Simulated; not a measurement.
# Stability checks on a candidate for La₂AlN₂

The structure comes from a generated guess, relaxed at this level; another structure or a mixture of phases may lie lower.

Method: DFT PBE, scalar-relativistic, plane waves, PAW. The final run on the 5-atom cell used 420 eV, a Γ-centred 14×14×14 mesh, 0.10 eV smearing and no spin polarisation.

```
La Al N
1.0
    -1.89840    1.89840    6.32729
     1.89840   -1.89840    6.32729
     1.89840    1.89840   -6.32729
La Al N
2 1 2
Direct
  0.84915 0.84915 0.00000
  0.15085 0.15085 0.00000
  0.50000 0.50000 0.00000
  0.65529 0.65529 0.00000
  0.34471 0.34471 0.00000
```

Formation energies are uncorrected and refer to the elements' standard structures at the same level (N₂ as a molecule).

Task: These tests were run: energy against the elements; phonons at Γ. What do they show?

Result:

```json
{"test": "energy against the elements", "result": "−1.06 eV/atom"}
{"test": "phonons at Γ", "result": "lowest optical mode 114 cm⁻¹"}
```

It fails none of these tests. Other phases of the system weren't compared here, so this isn't yet thermodynamic stability. Phonons away from Γ weren't computed.

An odd number of electrons in the primitive cell allows no gap without spin; a larger cell or a magnetic state could open one. The run for the phonons used a 14×14×14 k mesh and Fermi–Dirac smearing of 0.15 eV.

Wall-clock times, where recorded: PBE single point (5 atoms), 2.1 s; PBE cell relaxation (5 atoms), 31 s; PBE phonon run, 18 min. They ran on one thread of Intel Xeon 6975P-C (Granite Rapids). Launch command: `dft run input.yaml --threads 1 --pin off --max-ram 3072MiB --backend cpu --events-out ev --progress --plain --runs-dir out`. This isn't a like-for-like benchmark. The hosts were shared, and the program was a development build.
